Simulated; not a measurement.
The calculation used an electronic-structure code, DFT PBE, scalar-relativistic, plane waves, PAW. Settings: cutoff 420 eV, Γ-centred meshes spaced at most about 0.3 Å⁻¹, and about 0.25 Å⁻¹ or finer for metals (2π included), Gaussian smearing. No spin polarisation.

Temperature and zero-point effects are left out.

Question: Which of these relaxed structures of Ta2Mo is the lowest in energy?
A.

```
CELL_PARAMETERS angstrom
4.37700 0.00000 0.00000
0.00000 4.37700 0.00000
0.00000 0.00000 3.17219
ATOMIC_POSITIONS crystal
Ta 0.00000 0.50000 0.50000
Ta 0.50000 0.00000 0.50000
Mo 0.00000 0.00000 0.00000
```

B.

```
CELL_PARAMETERS angstrom
2.28194 -4.89348 0.00000
2.28194 4.89348 0.00000
0.00000 0.00000 4.64976
ATOMIC_POSITIONS crystal
Ta 0.57876 0.42124 0.75000
Ta 0.74796 0.25204 0.25000
Ta 0.42124 0.57876 0.25000
Ta 0.25204 0.74796 0.75000
Mo 0.91819 0.08181 0.75000
Mo 0.08181 0.91819 0.25000
```

Answer: B. The other, A, lies 0.76 eV/atom higher. Forms: B Cmcm; A P4/mmm. Counting all near atoms (those within 1.25 times the shortest distance at each site; a plus sign parts nearer from farther groups): B has Ta 8+6, Mo 8+6; A has Ta 4+6, Mo 8+2. Origin: A, invented; B, invented, then shaken at random and relaxed again. The lowest form computed isn't among them: it has Ta and Mo ordered on bcc sites, space group I4/mmm (No. 139), 17.3 Å³/atom and lies 62 meV/atom below the best shown.

Spin–orbit coupling, which can matter for Ta, is left out. Cells relaxed within their symmetry can be saddle points. Some structure types and database cells were kept out of the candidates from the start, so a known form may be missing.
